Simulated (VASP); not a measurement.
A run of VASP 6.6.1:

Contents of INCAR:

```
SYSTEM = PbS
PREC     = Accurate       ! precision mode
ENCUT    = 520            ! plane-wave cutoff, eV
EDIFF    = 1E-7           ! SCF threshold, eV
ISMEAR   = 0              ! smearing method
SIGMA    = 0.03           ! smearing width, eV
LREAL    = .FALSE.        ! projectors in reciprocal space
LASPH    = .TRUE.         ! aspherical terms in the spheres
NELM     = 60             ! most SCF steps
ALGO     = Normal         ! electronic algorithm
ISIF     = 2              ! what is computed and relaxed
LWAVE    = .FALSE.        ! write WAVECAR
LCHARG   = .TRUE.         ! write CHGCAR
LDIPOL   = .TRUE.       
IDIPOL   = 3            
DIPOL    = 0.5 0.5 0.500
GGA      = PS             ! functional
LVHAR    = .TRUE.       
LVACPOTAV= .TRUE.       
KPAR     = 4
```

The input KPOINTS:

```
Automatic mesh
0
G
  6 6 1
  0 0 0
```

File POSCAR:

```
PbS                                     
1.0
    4.1745886900      0.0000000000      0.0000000000
    0.0000000000      4.1745886900      0.0000000000
    0.0000000000      0.0000000000     28.7594000000
  Pb              S             
     6     6
Direct
     0.0000000000000000    0.0000000000000000    0.2458937826286076
     0.5000000000000000    0.5000000000000000    0.3430559397723575
     0.0000000000000000    1.0000000000000000    0.4500015116619334
     0.5000000000000000    0.5000000000000000    0.5499984883380670
     0.0000000000000000    0.0000000000000000    0.6569440602276425
     0.5000000000000000    0.5000000000000000    0.7541062173713924
     0.5000000000000000    0.5000000000000000    0.2470621315595634
     0.0000000000000000    0.0000000000000000    0.3412684078720487
     0.5000000000000000    0.5000000000000000    0.4517788256527552
     0.0000000000000000    0.0000000000000000    0.5482211743472448
     0.5000000000000000    0.5000000000000000    0.6587315921279515
     0.0000000000000000    1.0000000000000000    0.7529378684404366
```

Potentials or basis: VASP PAW PBE potentials, release 64 (Pb_d, S).

Launch:

```sh
$ cat potpaw_PBE.64/Pb_d/POTCAR potpaw_PBE.64/S/POTCAR > POTCAR
$ mpirun -np 4 vasp_std > vasp.out
```

Hardware: 4 MPI ranks on Intel(R) Xeon(R) Platinum 8559C (Emerald Rapids), with other jobs on the host.

Estimate the wall time of this run.

Run time: 2.5 min on 4 MPI ranks on Intel(R) Xeon(R) Platinum 8559C (Emerald Rapids), with other jobs on the host, peak memory 0.63 GiB a rank. Counts: scf iterations 25, k points 10.
